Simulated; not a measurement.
# Structure optimisation: gallium, dhcp

Level of theory: DFT, revPBE, plane waves (420 eV) with PAW, scalar-relativistic. The PAW files were generated under PBE, with cores re-solved for the functional.

k-point mesh 12×12×4, Fermi-Dirac smearing 0.1 eV, no spin polarisation. Cell and atoms relax.

Starting structure:

```cif
data_structure
_symmetry_space_group_name_H-M 'P 1'
_symmetry_Int_Tables_number 1
_cell_length_a 3.0261
_cell_length_b 3.0261
_cell_length_c 9.8833
_cell_angle_alpha 90.000
_cell_angle_beta 90.000
_cell_angle_gamma 120.000
_cell_volume 78.38
loop_
_atom_site_label
_atom_site_type_symbol
_atom_site_fract_x
_atom_site_fract_y
_atom_site_fract_z
_atom_site_occupancy
Ga1 Ga 0.00000 0.00000 0.00000 1
Ga2 Ga 0.00000 0.00000 0.50000 1
Ga3 Ga 0.33333 0.66667 0.25000 1
Ga4 Ga 0.66667 0.33333 0.75000 1
```

Q: What cell does the relaxation end in?

A: P6_3/mmc with a = 3.021 Å, c = 9.864 Å (c/a = 3.266); 19.49 Å³ per atom against 19.59 at the start (-0.6 %).

Q: How much energy does the relaxation gain?

A: 0.1 meV per atom.

Path of the relaxation (the plane waves are chosen anew near the end, which can shift the energy a little):

```csv
step,E − E(final) (meV/atom),V (Å³/atom),P (GPa),max force (eV/Å)
0,0.08,19.595,-0.24,0.000
1,-0.03,19.486,0.00,0.000
2,0.00,19.486,0.01,0.000
```

Time and hardware: the revPBE relaxation behind this (4 atoms in its input) took 8.6 s on 2 threads of Arm Neoverse V2. Launch command: `dft run input.yaml --threads 2 --pin off --max-ram 5120MiB --backend cpu --events-out ev --progress --plain --runs-dir out`. The host was shared with other jobs. The program was a development build.
